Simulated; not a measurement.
Below is a relaxed structure of Ti₅WN₆. The cell was found from a structure generator's guess, not taken from experiment.

All numbers below come from an electronic-structure code, DFT PBE, scalar-relativistic, plane waves, PAW. Cutoff 420 eV, Γ-centred mesh, Gaussian smearing, collinear spin.

```
Ti W N
1.0
     5.00175    0.00000    0.00000
    -2.50087    4.33164    0.00000
     0.00000    0.00000    5.47031
Ti W N
5 1 6
Direct
  0.66667 0.33333 0.00000
  0.33333 0.66667 0.00000
  0.00000 0.00000 0.00000
  0.66667 0.33333 0.50000
  0.33333 0.66667 0.50000
  0.00000 0.00000 0.50000
  0.67009 0.00000 0.74916
  0.67009 0.00000 0.25084
  0.32991 0.32991 0.74916
  0.32991 0.32991 0.25084
  0.00000 0.67009 0.74916
  0.00000 0.67009 0.25084
```

Energies over the elements count from the elements' standard structures at the same level (N₂ as a molecule), with no fitted energy shifts.

(1) What space group does it have?

(2) What is its formation energy per atom?

(3) Is it a metal?

(4) Which magnetic moments does it keep?

Answers

(1) P-62m (No. 189), with Ti and W ordered on tungsten carbide sites. Conventional cell: a = 5.002 Å, c = 5.470 Å. Ti on a site of symmetry -6 is surrounded by 6 N at 2.17 Å and 8 Ti at 2.74–2.89 Å; around Ti on a site of symmetry -62m lie 6 N at 2.15 Å, 2 W at 2.74 Å and 6 Ti at 2.89 Å; around W lie 6 N at 2.14 Å and 8 Ti at 2.74–2.89 Å; N has 1 W at 2.14 Å and 5 Ti at 2.15–2.17 Å; 1 more site not described.

(2) −1.26 eV/atom. It lies below the elements, which doesn't yet make it stable against other compounds or structures.

(3) Yes, bands cross the Fermi level on the 12×12×8 mesh.

(4) 0.24 μB per atom net, the space between the atoms included; by site: Ti -0.5 (×2), -0.4, -0.1 (×2); W -0.1 μB.

The last run used collinear spin, a 12×12×8 mesh (in the run's order of axes) for its 12-atom cell and Gaussian smearing of 0.10 eV. Spin–orbit coupling, which can matter for W, is left out. The magnetic state reached may not be the lowest. Symmetry constrained the relaxation, so the result can be a saddle point.

Wall-clock times with 12 atoms in the input, where recorded: PBE single point, 40 s; PBE cell relaxation (2 runs), 2.9 to 5.9 min each. They ran on 4 threads of Intel Xeon at 2.5 GHz (Skylake/Cascade Lake). Launch command: `dft run input.yaml --threads 4 --pin off --max-ram 8192MiB --backend cpu --events-out ev --progress --plain --runs-dir out`. This isn't a like-for-like benchmark. The hosts were shared, so the times are rough. The program was a development build.
